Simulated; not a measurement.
# YSe: relaxing cell and atoms

Wanted: the geometry at rest of YSe (a known structure type filled with other elements, at an estimated volume), relaxing cell and atoms, and its electronic structure there.

All numbers below are computed with an electronic-structure code (DFT, r2SCAN, no spin polarisation, plane waves, PAW).

Symmetry: Fm-3m, No. 225, cubic system. Conventional cell: a = 5.826 Å, b = 5.826 Å, c = 5.826 Å, α = 90.00°, β = 90.00°, γ = 90.00°. Around Y (site symmetry m-3m) lie 6 Se at 2.91 Å. Se (site symmetry m-3m) has 6 Y at 2.91 Å as nearest neighbours.

Structure file:

```
Y Se
1.0
     0.00000    2.91312    2.91312
     2.91312    0.00000    2.91312
     2.91312    2.91312    0.00000
Y Se
1 1
Direct
  0.00000 0.00000 0.00000
  0.50000 0.50000 0.50000
```

It starts from an earlier solution of the starting cell (checkpoint.read).

The structure above is the start of the run; the results belong to its end.

```
                                                 quantity                                                                      value
                                                    moves                                                                          2
                                            energy gained                                                               7.0 meV/atom
                                             largest move                                                                     0.00 Å
                     space group (0.01 Å), before / after                                                              Fm-3m / Fm-3m
                                                     cell  a = 4.074 Å, b = 4.074 Å, c = 4.074 Å, α = 60.00°, β = 60.00°, γ = 60.00°
                                                   volume                                                     23.90 Å³/atom (-3.3 %)
                                      pressure at the end                                                                   0.01 GPa
                                                character                                                                      metal
density of states, mean within 0.25 eV of the Fermi level                                                          1 per eV per cell
                                            Bader charges                                                        Y +1.68, Se -1.68 e
```

The volume shrank by 3.3 %, and the atoms end where they began within the cell; the energy fell by 7.0 meV per atom. With 48 symmetry operations imposed, the end may be a saddle point towards distortions that break them. The cell is metallic; within 0.25 eV of the Fermi level the density of states averages 1 per eV per cell, mostly Y d (83 %). Y loses most charge (+1.68 e on average) and Se gains most (-1.68 e).

Keep in mind: an odd count of electrons without spin polarisation forces a partly filled band.

**Question.** Which input and command would start the first run of this session?

The input that was used; it is not the only one that fits:

input.yaml

```yaml
crystal:
  lattice:
    - [0.0, 2.913118, 2.913118]
    - [2.913118, 0.0, 2.913118]
    - [2.913118, 2.913118, 0.0]
  atoms:
    - { symbol: "Y", position: [0.0, 0.0, 0.0] }
    - { symbol: Se, position: [0.5, 0.5, 0.5] }
  symmetry: { tolerance: 0.0003 }
kpoints:
  mp_grid: { grid: [10, 10, 10], shift: [0, 0, 0] }
magnetization:
  spin_polarized: false
scf:
  occupations: { method: fermi_dirac }
  lower_state_search: "off"
hamiltonian:
  pseudopotentials: { kind: paw }
  xc: r2scan
basis:
  ecutwfc: 500
  fft_grid_basis: typed
relax:
  max_steps: 80
  cell: { p_target: 0.0 }
output:
  forces: true
  stress: true
  eigenvalues: true
  bader: true
  populations: true
  elf: true
  write_potential: true
  volumetric_format: npy
  dos:
    e_range: [-12, 8]
    de: 0.05
    projected: { site_lists: { Se: [Se], "Y": ["Y"] } }
checkpoint:
  read: saved_state
```

Launch:

```console
$ dft run input.yaml --threads 2 --pin off --max-ram 3584MiB --backend cpu --events-out ev --progress --plain --runs-dir out
```

The run behind this (2 atoms in its input) took 24 s on 2 threads (processor not recorded). The program was a development build.
